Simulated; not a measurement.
**Density of states of IrO₂**

```yaml
crystal:
  lattice:
    - [0.00000, 2.47717, 2.47717]
    - [2.47717, 0.00000, 2.47717]
    - [2.47717, 2.47717, 0.00000]
  atoms:
    - { symbol: Ir, position: [0.00000, 0.00000, 0.00000] }
    - { symbol: O, position: [0.25000, 0.25000, 0.25000] }
    - { symbol: O, position: [0.75000, 0.75000, 0.75000] }
```

The cell was built from the fluorite type and relaxed in the same program, and has space group Fm-3m; it needn't be a known or the stable phase.

Spin polarisation is left out, and whether a magnetic state lies lower isn't shown here.

No spin–orbit coupling, which matters for the heavy atoms here.

These are results of DFT, PBE, all-electron LAPW, scalar-relativistic, not measurements.

Settings: a Γ-centred 12×12×12 k mesh, Fermi–Dirac smearing of 0.05 eV, basis error target 1 meV/atom, no spin polarisation.

States per eV and cell, averaged over 0.4 eV, from -9.8 to 6.0 eV, with energies (bin centres) from the Fermi level; empty bins are left out. The partial columns, the largest 3 alone, are projections on Löwdin-orthogonalised atomic shells (those that the program's projection atoms carry: the occupied ones and, for some elements, an empty d or f shell; other empty shells have no column), summed over atoms of an element. Weights on diffuse s and p shells depend on that basis and aren't pure angular character.

```csv
E (eV),total,O 2p,Ir 5d,Ir 6s
-9.7,0.06,0.04,0.01,0.01
-9.3,0.35,0.24,0.07,0.04
-8.9,0.67,0.45,0.14,0.07
-8.5,2.14,1.39,0.66,0.07
-8.1,3.26,2.09,1.09,0.05
-7.7,2.91,1.95,0.81,0.10
-7.3,1.86,1.34,0.41,0.07
-6.9,2.31,1.64,0.50,0.10
-6.5,1.33,1.00,0.23,0.06
-6.1,0.86,0.60,0.20,0.02
-5.7,2.00,1.44,0.47,0.03
-5.3,2.21,1.57,0.56,0.02
-4.9,3.06,2.19,0.77,0.03
-4.5,2.33,1.81,0.45,0.02
-4.1,2.05,1.67,0.32,0.01
-3.7,1.38,1.17,0.18,0.00
-3.3,0.68,0.60,0.06,0.00
-2.9,0.48,0.43,0.04,0.00
-2.5,2.56,0.20,2.34,0.00
-2.1,3.37,0.29,3.00,0.04
-1.7,3.81,0.90,2.81,0.05
-1.3,0.31,0.09,0.22,0.00
-0.9,0.06,0.00,0.05,0.00
-0.5,0.99,0.13,0.74,0.00
-0.1,1.77,0.38,1.21,0.00
0.3,1.16,0.34,0.73,0.00
0.7,1.61,0.56,0.94,0.00
1.1,1.73,0.67,0.97,0.00
1.5,3.23,1.42,1.74,0.00
1.9,2.66,1.15,1.46,0.00
2.3,1.52,0.66,0.83,0.00
2.7,0.28,0.12,0.16,0.00
3.5,0.02,0.00,0.00,0.01
3.9,0.04,0.00,0.00,0.03
4.3,0.07,0.01,0.00,0.04
4.7,0.09,0.01,0.00,0.06
5.1,0.12,0.02,0.00,0.07
5.5,0.15,0.02,0.00,0.10
5.9,0.19,0.03,0.00,0.12
```

Task: Which of the resolved shells contributes most within 0.3 eV of the Fermi level?

Result: Ir 5d, with 67 % of all states there; O 2p follows with 23 %.

Task: Where is the centre of the filled Ir 5d states between -14 eV and the top of the filled states?

Result: -3.65 eV from the Fermi level.

The run behind this (3 atoms in its input) took 41 s of wall time on one thread (processor not recorded). The program was a development build.
